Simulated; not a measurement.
All numbers below come from an electronic-structure code, DFT PBE, scalar-relativistic, plane waves, PAW. All cells share a 420 eV cutoff and Γ-centred k meshes spaced at most about 0.3 Å⁻¹ (about 0.25 or finer for metals, 2π included). No spin polarisation.

Each guess is relaxed in cell and atoms at zero pressure, on a coarse mesh first where it starts far from rest and then on a converged one. The steps can't lower the symmetry of the start, but it can rise. Energies are static (0 K, no zero-point motion).

Two unrelaxed guesses for Ca4Au:

A.

```yaml
crystal:
  lattice:
    - [4.93646, 0.00000, 0.00000]
    - [0.00000, 4.93646, 0.00000]
    - [0.00000, 0.00000, 4.93646]
  atoms:
    - { symbol: Ca, position: [0.67919, 0.67919, 0.67919] }
    - { symbol: Ca, position: [0.32081, 0.32081, 0.67919] }
    - { symbol: Ca, position: [0.32081, 0.67919, 0.32081] }
    - { symbol: Ca, position: [0.67919, 0.32081, 0.32081] }
    - { symbol: Au, position: [0.00000, 0.00000, 0.00000] }
```

B.

```yaml
crystal:
  lattice:
    - [-3.08484, 3.08484, 3.08484]
    - [3.08484, -3.08484, 3.08484]
    - [3.08484, 3.08484, -3.08484]
  atoms:
    - { symbol: Ca, position: [0.00000, 0.00000, 0.50000] }
    - { symbol: Ca, position: [0.50000, 0.00000, 0.00000] }
    - { symbol: Ca, position: [0.00000, 0.50000, 0.00000] }
    - { symbol: Ca, position: [0.50000, 0.50000, 0.50000] }
    - { symbol: Au, position: [0.00000, 0.00000, 0.00000] }
```

Question: Where do they end, and which end is lower?

Answer: B ends lower, by 96 meV/atom. A: P-43m at 24.1 Å³/atom → P-43m at 41.7 Å³/atom; B: Im-3m at 23.5 Å³/atom → Im-3m at 37.0 Å³/atom. Counting all near atoms (those within 1.25 times the shortest distance at each site; a plus sign parts nearer from farther groups), the end of A has Ca 1, Au 4 and the end of B has Ca 2+6, Au 8. End of A. Conventional cell: a = 5.932 Å. Ca is surrounded by 1 Au at 2.79 Å and 3 Ca at 3.83 Å; Au is surrounded by 4 Ca at 2.79 Å. End of B. Conventional cell: a = 7.176 Å. Around Ca lie 2 Au at 3.11 Å and 6 Ca at 3.59 Å; around Au lie 8 Ca at 3.11 Å.

Ends held by symmetry can be saddle points. Neither end is the lowest form computed: that has space group Pm-3m (No. 221) and lies 132 meV/atom below the better end. These runs have no spin–orbit coupling, which can matter for Au. Some structure types and database cells were kept out of the candidates from the start, so a known form may be missing.
